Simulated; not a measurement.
**Rb2Se3I, before and after**

A trial structure of Rb2Se3I was built thus: random cell by space group and Wyckoff sites (P6/mmm, No. 191). Lengths were set from tabulated atomic sizes, so they are only a guess.

start.cif

```cif
data_structure
_symmetry_space_group_name_H-M 'P6/mmm'
_symmetry_Int_Tables_number 191
_cell_length_a 4.9444
_cell_length_b 4.9444
_cell_length_c 11.8094
_cell_angle_alpha 90.000
_cell_angle_beta 90.000
_cell_angle_gamma 120.000
_cell_volume 250.03
loop_
_atom_site_label
_atom_site_type_symbol
_atom_site_symmetry_multiplicity
_atom_site_Wyckoff_symbol
_atom_site_fract_x
_atom_site_fract_y
_atom_site_fract_z
_atom_site_occupancy
Rb1 Rb 2 e 0.00000 0.00000 0.34667 1
Se1 Se 3 g 0.50000 0.00000 0.50000 1
I1 I 1 a 0.00000 0.00000 0.00000 1
```

Level of theory: DFT PBE, scalar-relativistic, plane waves, PAW. Cutoff 420 eV, Gaussian smearing, Γ-centred meshes. Cell and atoms relax first on a coarse mesh, the cell is then made exact in the group found at 0.06 to 0.08 Å, and last on a converged mesh; the steps can't lower the symmetry of their start. No spin polarisation.

end.cif

```cif
data_structure
_symmetry_space_group_name_H-M 'P6/mmm'
_symmetry_Int_Tables_number 191
_cell_length_a 5.4769
_cell_length_b 5.4769
_cell_length_c 11.7736
_cell_angle_alpha 90.000
_cell_angle_beta 90.000
_cell_angle_gamma 120.000
_cell_volume 305.85
loop_
_atom_site_label
_atom_site_type_symbol
_atom_site_symmetry_multiplicity
_atom_site_Wyckoff_symbol
_atom_site_fract_x
_atom_site_fract_y
_atom_site_fract_z
_atom_site_occupancy
Rb1 Rb 2 e 0.00000 0.00000 0.28441 1
Se1 Se 3 g 0.50000 0.00000 0.50000 1
I1 I 1 a 0.00000 0.00000 0.00000 1
```

The symmetry stays P6/mmm (No. 191). The volume per atom grows by 22.3 %, from 41.7 to 51.0 Å³. The shortest distance goes from 2.47 Å (Se–Se) to 2.74 Å (Se–Se).

| Item | Value |
| --- | --- |
| Volume per atom | 50.98 Å³ |
| Density | 2.90 g/cm³ |
| Formation energy | −0.64 eV/atom |
| Gap on the 6×6×4 mesh of the 6-atom cell | 0 eV (a metal) |

The zero of energy is the elements' standard structures at the same level; no fitted shifts are applied.

The last run used Gaussian smearing of 0.10 eV. These runs have no spin–orbit coupling, which can matter for I. An odd number of electrons in the primitive cell allows no gap without spin; a larger cell or a magnetic state could open one. The reference forms of I and Se are held partly by dispersion forces, which this level lacks. Symmetry constrained the relaxation, so the result can be a saddle point. Another cell of the same search, in P1, lies 182 meV/atom lower, so this cell isn't the stable form at this level.

Run times: 3 of the runs behind this (PBE cell relaxation; inputs of 6 atoms) took 59 s to 13 min of wall time each, on 1 to 4 threads of Arm Neoverse V1. Launch command of the longest: `dft run input.yaml --threads 4 --pin off --max-ram 10240MiB --backend cpu --events-out ev --progress --plain --runs-dir out`. The hosts were shared, and the program was a development build.
